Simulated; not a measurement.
Al5InN6: balancing the decomposition

All numbers below come from DFT PBE, scalar-relativistic, plane waves, PAW. Settings: cutoff 420 eV, Γ-centred meshes spaced at most about 0.3 Å⁻¹ (2π included), Gaussian smearing. No spin polarisation.

Energies over the elements count from the elements' standard structures at the same level (N₂ as a molecule), with no fitted energy shifts.

These are static total energies at zero pressure.

A trial structure of Al5InN6 (reached from: Al and In ordered on zinc blende sites; relaxed: space group P-4m2 (No. 115), a = 3.185 Å, c = 13.546 Å) has a formation energy of -1.064 eV/atom. At its composition the lowest mixture among the elements and 5 reference phases computed alike (others may be missing) consists of these:

```tsv
phase	source	ΔE_f (eV/atom)
In (solid)	element	-0.002
N2 (gas)	element	0.000
AlN (P6_3mc)	COD	-1.368
```

The lowest database cell of In (-0.002) lies slightly below the reference, hence the non-zero entry.

Q: Write the balanced decomposition and find its energy per atom, per formula unit and per mole of formula units.

A: Balancing Al, In and N gives 2 Al5InN6 → 2 In + N2 + 10 AlN. The left side holds 24 atoms, and the products take 2/24 (In), 2/24 (N2) and 20/24 (AlN) of them. The mixture therefore lies at 2/24 × (-0.002) + 2/24 × (0.000) + 20/24 × (-1.368) = -1.140 eV/atom. The reaction energy is -1.140 − (-1.064) = -0.076 eV/atom. Times 12 atoms that is -0.912 eV per Al5InN6, and times 96.485 it is -88 kJ per mole of Al5InN6. Decomposition is downhill, so the trial structure is unstable against this mixture. Entropy of the gas would favour the products further at finite temperature.
